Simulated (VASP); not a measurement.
**A VASP 6.6.1 single-point calculation on Mg₂Sn**

INCAR

```
AMIX = 0.2
LCHARG = .FALSE.
IBRION = -1
LWAVE = .FALSE.
NBANDS = 16
ENCUT = 520
GGA = PE
SIGMA = 0.02
PREC = Accurate
NELM = 94
LREAL = .FALSE.
ISIF = 2
IMIX = 1
NSW = 0
NELECT = 18.5
ISMEAR = -1
EDIFF = 1E-7
LASPH = .TRUE.
```

KPOINTS

```
KPOINTS created by Atomic Simulation Environment
0
Gamma
6 6 6
0 0 0
```

POSCAR

```
Sn Mg
 1.0000000000000000
     0.0000000000000000    3.3799352820999999    3.4813333405000000
     3.3799352820999999    0.0000000000000000    3.4813333405000000
     3.3799352820999999    3.3799352820999999    0.0000000000000000
 Sn  Mg
   1   2
Cartesian
  0.0000000000000000  0.0000000000000000  0.0000000000000000
  1.6899676410499997  1.6899676410499997  1.7406666702500000
  5.0699029231499990  5.0699029231499990  5.2220000107499995
```

The recommended PBE PAW datasets give the neutral cell 18 valence electrons.

Command

```
mpirun -np 1 vasp_std
```

Problem. How does this run end, and what does it give?

Solution. It converged. Results: pressure 7.5 GPa.

OSZICAR

```
N       E                     dE             d eps       ncg     rms          rms(c)
DAV:   1     0.992301342540E+02    0.99230E+02   -0.84639E+03   968   0.117E+03
DAV:   2     0.257234559538E+01   -0.96658E+02   -0.94029E+02  1000   0.304E+02
DAV:   3    -0.528136964894E+01   -0.78537E+01   -0.78334E+01  1280   0.760E+01
DAV:   4    -0.548623284375E+01   -0.20486E+00   -0.20484E+00  1160   0.131E+01
DAV:   5    -0.549438939181E+01   -0.81565E-02   -0.81565E-02  1432   0.239E+00    0.314E+00
DAV:   6    -0.536682431965E+01    0.12757E+00   -0.62382E-02  1184   0.120E+00    0.243E+00
DAV:   7    -0.530194174188E+01    0.64883E-01   -0.39809E-02  1208   0.812E-01    0.194E+00
DAV:   8    -0.526888666974E+01    0.33055E-01   -0.16589E-02  1240   0.608E-01    0.157E+00
DAV:   9    -0.525160798662E+01    0.17279E-01   -0.81078E-03  1224   0.512E-01    0.125E+00
DAV:  10    -0.524248317214E+01    0.91248E-02   -0.42192E-03  1208   0.418E-01    0.100E+00
...
DAV:  29    -0.523220315287E+01   -0.75049E-06   -0.24989E-07  1048   0.465E-03    0.179E-02
DAV:  30    -0.523220372676E+01   -0.57389E-06   -0.15472E-07   768   0.373E-03    0.145E-02
DAV:  31    -0.523220416374E+01   -0.43699E-06   -0.12116E-07   616   0.327E-03    0.119E-02
DAV:  32    -0.523220449637E+01   -0.33263E-06   -0.81243E-08   648   0.271E-03    0.968E-03
DAV:  33    -0.523220474918E+01   -0.25281E-06   -0.55882E-08   568   0.227E-03    0.790E-03
DAV:  34    -0.523220494103E+01   -0.19185E-06   -0.37866E-08   512   0.183E-03    0.645E-03
DAV:  35    -0.523220508503E+01   -0.14400E-06   -0.25705E-08   528   0.142E-03    0.527E-03
DAV:  36    -0.523220519374E+01   -0.10871E-06   -0.17531E-08   512   0.114E-03    0.431E-03
DAV:  37    -0.523220527544E+01   -0.81703E-07   -0.12947E-08   504   0.101E-03
   1 F= -.52322053E+01 E0= -.52312188E+01  d E =-.197296E-02
```

The cell is charged and sits in a uniform background.

On sound settings PBE gives a gap of -0.35 eV on its mesh and a pressure of -0.4 GPa for the intended cell.

The VASP run behind this (3 atoms in its input) needed 70 s of wall time on one MPI rank of Intel Xeon Platinum 8488C. The host was shared with other jobs, which can slow a run.
